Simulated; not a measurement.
## Two states of CoCl$_{2}$

```
CELL_PARAMETERS angstrom
5.66257 0.00000 0.00000
0.00000 5.66257 0.00000
0.00000 0.00000 3.72230
ATOMIC_POSITIONS crystal
Co 0.00000 0.00000 0.00000
Co 0.50000 0.50000 0.50000
Cl 0.30400 0.30400 0.00000
Cl 0.69600 0.69600 0.00000
Cl 0.80400 0.19600 0.50000
Cl 0.19600 0.80400 0.50000
```

Level: PBE, with U_eff = 5.28 eV on Co d (all-electron-ortho-atomic projectors); 420 eV; 4×4×6 Γ-centred mesh; fermi-dirac occupations (width 0.1 eV); the program, fixed geometry.

State A: Co1 up, Co2 up (collinear spin). State B: Co1 up, Co2 down (collinear spin).

Problem. Which state is lower, and how do they differ?

Solution. State B is lower by 9.8 meV an atom at zero smearing.

```
state  free energy (meV/atom)  largest moment in a small sphere (μB)  net moment (μB/cell)  gap on mesh (eV)  pressure (GPa)  largest force (eV/Å)
    A                     9.8                                   2.69                  6.00              2.70             4.2                  0.02
    B                     0.0                                   2.66                  0.00              3.14             3.9                  0.02
```

Origin: a known structure type with other elements, at an estimated volume, so it need not be a known compound. Caveats: gaps of Fe, Co and Ni magnets come out low on these datasets.

Of two timed runs behind this (inputs of 6 atoms), the shorter needed 45 s of wall time and the longer 51 s, on one thread (processor not recorded). The program was a development build.
